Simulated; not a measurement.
## Sb, omega (AlB2-type): geometry optimisation

Method: DFT, r2SCAN, plane waves (500 eV) with PAW, scalar-relativistic. (PAW data from PBE, frozen cores regenerated.)

k-point mesh 7×7×10, Fermi-Dirac smearing 0.1 eV, no spin polarisation. Cell and atoms relax.

Starting structure:

```yaml
crystal:
  lattice:
    - [5.3555937617, 0.0, 0.0]
    - [-2.6777968808, 4.63808025, 0.0]
    - [0.0, 0.0, 3.2829789759]
  atoms:
    - { symbol: Sb, position: [0.0, 0.0, 0.0] }
    - { symbol: Sb, position: [0.3333333333, 0.6666666667, 0.5] }
    - { symbol: Sb, position: [0.6666666667, 0.3333333333, 0.5] }
hamiltonian:
  xc: r2scan
  pseudopotentials:
    kind: paw
    paw:
      Sb: "pseudopotentials/Sb.paw"
basis:
  ecutwfc: 500
  fft_grid_basis: typed
kpoints:
  mp_grid: { grid: [7, 7, 10], shift: [0, 0, 0] }
magnetization:
  spin_polarized: false
scf:
  occupations: { method: fermi_dirac, width: 0.1 }
relax:
  max_steps: 60
  f_tol: 0.01
  cell: {}
```

Task: What cell does the relaxation end in?

Result: P6/mmm with a = 5.422 Å, c = 3.217 Å (c/a = 0.593); 27.30 Å³ per atom against 27.18 at the start (0.4 %).

Task: How much energy does the relaxation gain?

Result: 3.6 meV per atom.

Cost: the r2SCAN relaxation behind this (3 atoms in its input) needed 1.9 min on one thread of Intel Xeon Platinum 8259CL (Skylake/Cascade Lake). Command: `dft run input.yaml --threads 1 --pin off --max-ram 3584MiB --backend cpu --events-out ev --progress --plain --runs-dir out`. The host was shared, and the program was a development build.
